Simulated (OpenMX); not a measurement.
Runs of OpenMX 3.8.5 on TiP. Symmetry: C2/m, No. 12, monoclinic system. Conventional cell: a = 4.308 Å, b = 3.858 Å, c = 4.693 Å, α = 90.00°, β = 114.93°, γ = 90.00°. Around Ti (site symmetry 2/m) lie 2 P at 2.35 Å. Around P (site symmetry 2/m) lie 2 Ti at 2.35 Å. The cell was built by a generator and needn't be a form met in nature.

```csv
level,gap on the mesh (eV),pressure (GPa)
PBE+D4,none,(a)
PBE+D3,none,-6.2
PBE+D3(BJ),none,-7.3
PBE,none,-2.7
```

Alike in all rows: task single point; potentials or basis OpenMX 2013 PBE set, Ti7.0-s3p2d2, P7.0-s2p2d1f1, grid cutoff 400 Ry; no spin polarisation; cell as given; k mesh 7 × 7 × 5; smearing fermi-dirac 0.05 eV.

Q: Estimate the missing entries.

A: (a) -5.3.

Caveats: the basis of atomic orbitals isn't converged, which shifts pressures, moduli and gaps; pairwise dispersion overbinds metals, which lowers pressure and volume (some runs).

A k mesh can miss the band edges.

A gap of «none» marks a metal or a gap under the smearing width.

Not every run made on this cell is shown here.

Wall times with 2 atoms in the input: PBE+D3 single point, 2.4 min; PBE+D4 single point, 2.4 min; PBE+D3(BJ) single point, 2.5 min; PBE single point, 2.6 min. They ran on one thread of Intel Xeon 6975P-C (Granite Rapids). Each time covers all that its run computed. The hosts were shared, so the times are rough.
